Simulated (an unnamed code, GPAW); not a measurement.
## A script for BeS (GLLB-SC)

These are simulated results from GPAW 26.7.0, not measurements. The cell was built from a prototype and was relaxed with r2SCAN in plane waves (unnamed code). Not every such cell is a known phase. All runs are without spin polarisation.

Space group P6_3/mmc (No. 194), hexagonal; a = 3.462 Å, c = 6.992 Å in the conventional setting, 18.15 Å³ an atom. Be has 3 S at 2.00 Å; S has 3 Be at 2.00 Å.

GLLB-SC is a model potential. Its fundamental gap is the Kohn-Sham gap plus a derivative discontinuity, which the script evaluates at the band edges among the listed k points. Its total energy isn't variational and serves nothing here.

Input script:

```python
import json
from ase import Atoms
from gpaw import GPAW, PW, FermiDirac

atoms = Atoms(['Be', 'Be', 'S', 'S'],
              cell=[[3.462157, -0.0, 0.0], [-1.731078, 2.998316, -0.0], [0.0, -0.0, 6.992434]],
              scaled_positions=[[0.333333, 0.666667, 0.25], [0.666667, 0.333333, 0.75], [0.666667, 0.333333, 0.25], [0.333333, 0.666667, 0.75]],
              pbc=True)
calc = GPAW(mode=PW(400), xc='GLLBSC', kpts={'size': (6, 6, 2), 'gamma': True},
            occupations=FermiDirac(0.02), maxiter=100, legacy_gpaw=True, txt='gpaw.txt')
atoms.calc = calc
res = {'energy': atoms.get_potential_energy(force_consistent=True)}
res['electrons'] = calc.get_number_of_electrons()
res['k'] = calc.get_ibz_k_points().tolist()
res['levels'] = [calc.get_eigenvalues(kpt=i).tolist() for i in range(len(res['k']))]
points = [[0.0, 0.0, 0.0], [0.5, 0.0, 0.0], [0.333333, 0.333333, 0.0], [0.0, 0.0, 0.5], [0.5, 0.0, 0.5], [0.333333, 0.333333, 0.5], [0.223958, 0.223958, 0.0], [0.0, -0.5, 0.320313], [0.0, -0.5, 0.25]]
bands = calc.fixed_density(kpts=points, symmetry='off', nbands=round(res['electrons']) // 2 + 6, convergence={'bands': -2}, txt='bands.txt')
res['points'] = [bands.get_eigenvalues(kpt=i).tolist() for i in range(len(points))]
homo, lumo = bands.get_homo_lumo()
potential = calc.hamiltonian.xc.response.calculate_discontinuity_potential(homo, lumo)
res['discontinuity'] = bands.hamiltonian.xc.response.calculate_discontinuity(potential)
json.dump(res, open('results.json', 'w'))
print('free energy (eV):', round(res['energy'], 5))
```

Command: `python run.py`.

The log gpaw.txt, trimmed of paths, versions and times, then the last line on the terminal. An iter line gives the energy in eV and the logarithms of the changes of orbitals (plane waves alone) and density (c: converged):

```
___ ___ ___ _ _ _
 |   |   |_  | | | |

 | | | | | . | | | |

 |__ |  _|___|_____|  26.7.0
 |___|_|

Input parameters:
  kpts: {gamma: True,
         size: (6, 6, 2)}
  maxiter: 100
  mode: {ecut: 400.0,
         name: pw}
  occupations: {fixmagmom: False,
                name: fermi-dirac,
                width: 0.02}
  xc: GLLBSC

System changes: positions, numbers, cell, pbc, initial_charges, initial_magmoms

Initialize ...

species:
  Be:
    name:    Beryllium
    Z:       4.0
    valence: 2
    core:    2
    charge:  0.0  # [|e|]
    compensation charges:
      type: gauss
      rc: 0.25  # [Å]
      lmax: 2
    cutoffs:
      filter: 1.42  # [Å]
      core: 1.84  # [Å]
    projectors
    | kind |    occ | energy [eV] | rcut [Å] |

    |------|--------|-------------|----------|

    |   2s |  2.000 |      -8.330 |    0.794 |

    |   2p |  0.000 |      -4.422 |    0.794 |

    |    s |        |      18.882 |    0.794 |

    Using partial waves for Be as LCAO basis

  S:
    name:    Sulfur
    Z:       16.0
    valence: 6
    core:    10
    charge:  0.0  # [|e|]
    compensation charges:
      type: gauss
      rc: 0.24  # [Å]
      lmax: 2
    cutoffs:
      filter: 1.77  # [Å]
      core: 1.66  # [Å]
    projectors
    | kind |    occ | energy [eV] | rcut [Å] |

    |------|--------|-------------|----------|

    |   3s |  2.000 |     -20.260 |    0.974 |

    |   3p |  4.000 |     -10.120 |    0.979 |

    |    s |        |       6.952 |    0.974 |

    |    p |        |      17.091 |    0.979 |

    |    d |        |       0.000 |    0.900 |

    Using partial waves for S as LCAO basis

Reference energy: -22470.052314  # eV

Spin-paired calculation

Convergence criteria:
 Maximum [total energy] change in last 3 cyles: 0.0005 eV / valence electron
 Maximum integral of absolute [dens]ity change: 0.0001 electrons / valence electron
 Maximum integral of absolute [eigenst]ate change: 4e-08 eV^2 / valence electron
 Maximum number of scf [iter]ations: 100
 (Square brackets indicate name in SCF output, whereas a 'c' in
 the SCF output indicates the quantity has converged.)

Symmetries present (total): 2

  ( 1  0  0)  (-1  0  0)
  ( 0  1  0)  ( 0 -1  0)
  ( 0  0  1)  ( 0  0 -1)

72 k-points: 6 x 6 x 2 Monkhorst-Pack grid + [1/12,1/12,1/4]
40 k-points in the irreducible part of the Brillouin zone
       k-points in crystal coordinates                weights
   0:     0.00000000    0.00000000    0.00000000          1/72
   1:     0.00000000    0.00000000    0.50000000          1/72
   2:     0.00000000    0.16666667    0.00000000          2/72
   3:     0.00000000    0.16666667    0.50000000          2/72
   4:     0.00000000    0.33333333    0.00000000          2/72
   5:     0.00000000    0.33333333    0.50000000          2/72
   6:     0.00000000    0.50000000    0.00000000          1/72
   7:     0.00000000    0.50000000    0.50000000          1/72
   8:     0.16666667   -0.33333333    0.00000000          2/72
   9:     0.16666667   -0.33333333    0.50000000          2/72
          ...
  39:     0.50000000    0.50000000    0.50000000          1/72

Wave functions: Plane wave expansion
  Cutoff energy: 400.000 eV
  Number of coefficients (min, max): 1296, 1342
  Pulay-stress correction: 0.000000 eV/Ang^3 (de/decut=0.000000)
  Using FFTW library
  ScaLapack parameters: grid=1x1, blocksize=None
  Wavefunction extrapolation:
    Improved wavefunction reuse through dual PAW basis

Occupation numbers: Fermi-Dirac:
  width: 0.0200  # eV

Eigensolver
   Davidson(niter=2)

Densities:
  Coarse grid: 16*16*35 grid
  Fine grid: 32*32*70 grid
  Total Charge: 0.000000

Density mixing:
  Method: separate
  Backend: msr1
  Linear mixing parameter: 0.05
  old densities: 10
  Width of damping distribution: 1.1
  Damping of long wavelength oscillations: 20

Hamiltonian:
  XC and Coulomb potentials evaluated on a 32*32*70 grid
  Using the GLLBSC Exchange-Correlation functional
  External potential:
    NoExternalPotential

XC parameters: GLLBSC functional being used consists of
  -----------------------------------------------------------------------
  | Weight | Module     | Description                                   |

  -----------------------------------------------------------------------
  |  1.000 | SCREENING  | GGA_X_PBE_SOL with 2 nearest neighbor stencil |

  |  1.000 | RESPONSE   | eps=0.0500 eV                                 |

  |  1.000 | XC         | GGA_C_PBE_SOL with 2 nearest neighbor stencil |

  -----------------------------------------------------------------------

Total number of cores used: 1

Number of atoms: 4
Number of atomic orbitals: 16
Number of bands in calculation: 14
Number of valence electrons: 16
Bands to converge: occupied

... initialized

Initializing position-dependent things.

Density initialized from atomic densities
Creating initial wave functions:
  14 bands from LCAO basis set
Positions:
   0 Be    -0.000001    1.998878    1.748109    ( 0.0000,  0.0000,  0.0000)
   1 Be     1.731080    0.999438    5.244326    ( 0.0000,  0.0000,  0.0000)
   2 S      1.731080    0.999438    1.748109    ( 0.0000,  0.0000,  0.0000)
   3 S     -0.000001    1.998878    5.244326    ( 0.0000,  0.0000,  0.0000)

Unit cell:
           periodic     x           y           z      points  spacing
  1. axis:    yes    3.462157   -0.000000    0.000000    16     0.1874
  2. axis:    yes   -1.731078    2.998316   -0.000000    16     0.1874
  3. axis:    yes    0.000000   -0.000000    6.992434    35     0.1998

  Lengths:   3.462157   3.462157   6.992434
  Angles:   90.000000  90.000000 119.999992

Effective grid spacing dv^(1/3) = 0.2008

iter:   1   -18.976276
iter:   2   -20.840799   -1.05  -0.90
iter:   3   -20.269153   -2.21  -0.80
iter:   4   -19.777537   -1.21  -0.95
iter:   5   -19.897715   -2.10  -1.40
iter:   6   -19.980279   -2.97  -1.27
iter:   7   -19.913516   -3.57  -1.28
iter:   8   -19.874357   -2.64  -1.38
iter:   9   -19.876009   -3.97  -1.74
iter:  10   -19.852120   -3.05  -1.60
iter:  11   -19.863222   -3.46  -2.08
iter:  12   -19.864254   -4.24  -2.79
iter:  13   -19.865216c  -5.06  -3.65
iter:  14   -19.864311c  -5.99  -3.77
iter:  15   -19.864659c  -6.83  -4.07c
iter:  16   -19.864996c  -7.35  -4.53c
iter:  17   -19.864983c  -8.22c -4.64c

Converged after 17 iterations.

Energy contributions relative to reference atoms: (reference = -22470.052314)

Kinetic:        +44.327567
Potential:      -41.319174
External:        +0.000000
XC:             -23.047372
Entropy (-ST):   -0.000000
Local:           +0.173995
SIC:             +0.000000
--------------------------
Free energy:    -19.864983
Extrapolated:   -19.864983

GLLBSC response reference energy: 0.24995 eV (from HOMO)

Showing only first 2 kpts
 Kpt  Band  Eigenvalues  Occupancy
  0     6     -0.07323    2.00000
  0     7     -0.07320    2.00000
  0     8      5.71916    0.00000
  0     9      7.06544    0.00000

  1     6     -0.16897    2.00000
  1     7     -0.16897    2.00000
  1     8      7.15933    0.00000
  1     9      7.15933    0.00000

Fermi level: 1.09761

Gap: 4.807 eV
Transition (v -> c):
  (s=0, k=20, n=7, [0.33, -0.33, 0.00]) -> (s=0, k=33, n=8, [0.50, 0.00, 0.50])
Direct/indirect transitions are different
Direct gap: 4.990 eV
Transition at: (s=0, k=38, n=7, [0.50, 0.50, 0.00])

free energy (eV): -19.86498
```

The gap in the log is over the mesh alone; results.json adds the listed points. GLLB-SC gives a gap of 6.68 eV (4.552 eV Kohn-Sham over the listed points plus 2.133 eV discontinuity). On the same cell, plane-wave PBE (unnamed code, 12×12×4 k points and the special points) gives a gap of 3.87 eV and r2SCAN a gap of 4.39 eV; on shared hosts these took about 4.2 and 10 core-seconds on the 4-atom cell. Semilocal gaps usually lie below measured ones.
